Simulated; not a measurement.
Na, fcc: geometry optimisation

Theory: DFT, PBE, plane waves (420 eV) with PAW, scalar-relativistic.

k-point mesh 10×10×10, Fermi-Dirac smearing 0.1 eV, no spin polarisation. Cell and atoms relax.

Starting structure:

```xyz
1
Lattice="0.0000 2.6616 2.6616 2.6616 0.0000 2.6616 2.6616 2.6616 0.0000" Properties=species:S:1:pos:R:3 pbc="T T T"
Na    0.0000    0.0000    0.0000
```

Q: What cell does the relaxation end in?

A: Fm-3m with a = 5.294 Å; 37.09 Å³ per atom against 37.71 at the start (-1.7 %).

Q: How much energy does the relaxation gain?

A: 0.2 meV per atom.

Path of the relaxation (the plane waves are chosen anew near the end, which can shift the energy a little):

```json
{"step": "0", "E − E(final) (meV/atom)": "0.23", "V (Å³/atom)": "37.709", "P (GPa)": "-0.12", "max force (eV/Å)": "0.000"}
{"step": "1", "E − E(final) (meV/atom)": "0.15", "V (Å³/atom)": "37.598", "P (GPa)": "-0.10", "max force (eV/Å)": "0.000"}
{"step": "2", "E − E(final) (meV/atom)": "-0.01", "V (Å³/atom)": "37.087", "P (GPa)": "0.00", "max force (eV/Å)": "0.000"}
{"step": "3", "E − E(final) (meV/atom)": "0.00", "V (Å³/atom)": "37.087", "P (GPa)": "0.00", "max force (eV/Å)": "0.000"}
```

Run time: the PBE relaxation behind this took 5.3 s of wall time on one thread (processor not recorded). The program was a development build.
